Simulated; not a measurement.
Level of theory: DFT PBE, scalar-relativistic, plane waves, PAW. All cells share a 420 eV cutoff and Γ-centred k meshes spaced at most about 0.3 Å⁻¹ (about 0.25 or finer for metals, 2π included). No spin polarisation.

Temperature and zero-point effects are left out.

Task: Which of these relaxed structures of AlGa3Sb2 is the lowest in energy?
A.

```cif
data_structure
_symmetry_space_group_name_H-M 'P4mm'
_symmetry_Int_Tables_number 99
_cell_length_a 3.9819
_cell_length_b 3.9819
_cell_length_c 8.9012
_cell_angle_alpha 90.000
_cell_angle_beta 90.000
_cell_angle_gamma 90.000
_cell_volume 141.14
loop_
_atom_site_label
_atom_site_type_symbol
_atom_site_symmetry_multiplicity
_atom_site_Wyckoff_symbol
_atom_site_fract_x
_atom_site_fract_y
_atom_site_fract_z
_atom_site_occupancy
Al1 Al 1 b 0.50000 0.50000 0.10963 1
Ga1 Ga 1 a 0.00000 0.00000 0.74682 1
Ga2 Ga 1 a 0.00000 0.00000 0.39258 1
Ga3 Ga 1 b 0.50000 0.50000 0.75479 1
Sb1 Sb 1 a 0.00000 0.00000 0.06501 1
Sb2 Sb 1 b 0.50000 0.50000 0.43117 1
```

B.

```cif
data_structure
_symmetry_space_group_name_H-M 'P3m1'
_symmetry_Int_Tables_number 156
_cell_length_a 4.1205
_cell_length_b 4.1205
_cell_length_c 9.6288
_cell_angle_alpha 90.000
_cell_angle_beta 90.000
_cell_angle_gamma 120.000
_cell_volume 141.58
loop_
_atom_site_label
_atom_site_type_symbol
_atom_site_symmetry_multiplicity
_atom_site_Wyckoff_symbol
_atom_site_fract_x
_atom_site_fract_y
_atom_site_fract_z
_atom_site_occupancy
Al1 Al 1 b 0.33333 0.66667 0.58602 1
Ga1 Ga 1 c 0.66667 0.33333 0.42082 1
Ga2 Ga 1 c 0.66667 0.33333 0.08375 1
Ga3 Ga 1 b 0.33333 0.66667 0.91908 1
Sb1 Sb 1 a 0.00000 0.00000 0.74012 1
Sb2 Sb 1 a 0.00000 0.00000 0.25022 1
```

Result: B. The other, A, lies 10 meV/atom higher. Forms: B P3m1; A P4mm. Counting Sb atoms around Al and Ga (those within 1.25 times the shortest such distance or 1.15 times the sum of covalent radii, 1.27 where that leaves under three; a slash parts the counts of unlike sites): B has Al 3, Ga 3; A has Al 5, Ga 1/5. Both come from invented guesses. Even the lowest of the cells shown lies +0.05 eV/atom against the elements.

For metals, differences of a few meV/atom aren't resolved. Spin–orbit coupling, which can matter for Sb, is left out. Cells relaxed within their symmetry can be saddle points. Some structure types and database cells were kept out of the candidates from the start, so a known form may be missing.
